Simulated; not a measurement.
Theory: DFT PBE, scalar-relativistic, plane waves, PAW. Settings: cutoff 420 eV, Γ-centred meshes spaced at most about 0.3 Å⁻¹, and about 0.25 Å⁻¹ or finer for metals (2π included), Gaussian smearing. No spin polarisation.

These are static total energies at zero pressure.

Two forms of ScAg3B2 were relaxed alike.

1.

```yaml
crystal:
  lattice:
    - [-2.32317, 2.32317, 4.40060]
    - [2.32317, -2.32317, 4.40060]
    - [2.32317, 2.32317, -4.40060]
  atoms:
    - { symbol: Sc, position: [0.00000, 0.00000, 0.00000] }
    - { symbol: Ag, position: [0.75000, 0.25000, 0.50000] }
    - { symbol: Ag, position: [0.25000, 0.75000, 0.50000] }
    - { symbol: Ag, position: [0.50000, 0.50000, 0.00000] }
    - { symbol: B, position: [0.50000, 0.00000, 0.50000] }
    - { symbol: B, position: [0.00000, 0.50000, 0.50000] }
```

2.

```yaml
crystal:
  lattice:
    - [4.02515, 0.00000, 0.00000]
    - [-2.01258, 3.48588, 0.00000]
    - [0.00000, 0.00000, 6.62090]
  atoms:
    - { symbol: Sc, position: [0.00000, 0.00000, 0.00000] }
    - { symbol: Ag, position: [0.66667, 0.33333, 0.26465] }
    - { symbol: Ag, position: [0.66667, 0.33333, 0.73535] }
    - { symbol: Ag, position: [0.00000, 0.00000, 0.50000] }
    - { symbol: B, position: [0.33333, 0.66667, 0.12551] }
    - { symbol: B, position: [0.33333, 0.66667, 0.87449] }
```

Problem. Which form is favoured at zero pressure, and by what margin per atom?

Solution. Cell 2 is lower, by 139 meV/atom. Cell 1 has space group I4/mmm (No. 139), 15.8 Å³/atom and no gap on its mesh; cell 2 has space group P-6m2 (No. 187), 15.5 Å³/atom and no gap. Counting B atoms around Ag and Sc (those within 1.25 times the shortest such distance or 1.15 times the sum of covalent radii; the shortest distance is added where it is long for a bond; a slash parts the counts of unlike sites), cell 1 has Sc 4, Ag 2/4 and cell 2 has Sc 6, Ag 3/6 from 3.4 Å. Cell 2 holds B–B pairs (shortest 1.66 Å); in cell 1 the shortest B–B distance is 3.29 Å. Even the lower one lies +0.23 eV/atom against the reference forms of the elements (uncorrected), so neither is stable at this level. In cell 1, Sc is surrounded by 4 B at 2.32 Å and 12 Ag at 3.20–3.29 Å; around Ag on a site of symmetry -4m2 lie 2 B at 2.20 Å, 4 Sc at 3.20 Å and 8 Ag at 3.20–3.29 Å; B is surrounded by 4 Ag at 2.20–2.32 Å and 2 Sc at 2.32 Å; 1 more site not described. In cell 2, around Sc lie 6 B at 2.47 Å, 6 Ag at 2.91 Å and 2 Ag at 3.31 Å; around Ag on a site of symmetry 3m lie 3 B at 2.50 Å, 3 Ag at 2.80 Å, 3 Sc at 2.91 Å and 1 Ag at 3.12 Å; B is surrounded by 1 B at 1.66 Å, 3 Sc at 2.47 Å, 3 Ag at 2.50 Å and 6 Ag at 3.40–3.47 Å; 1 more site not described. Both come from invented guesses.

Cells relaxed within their symmetry can be saddle points.
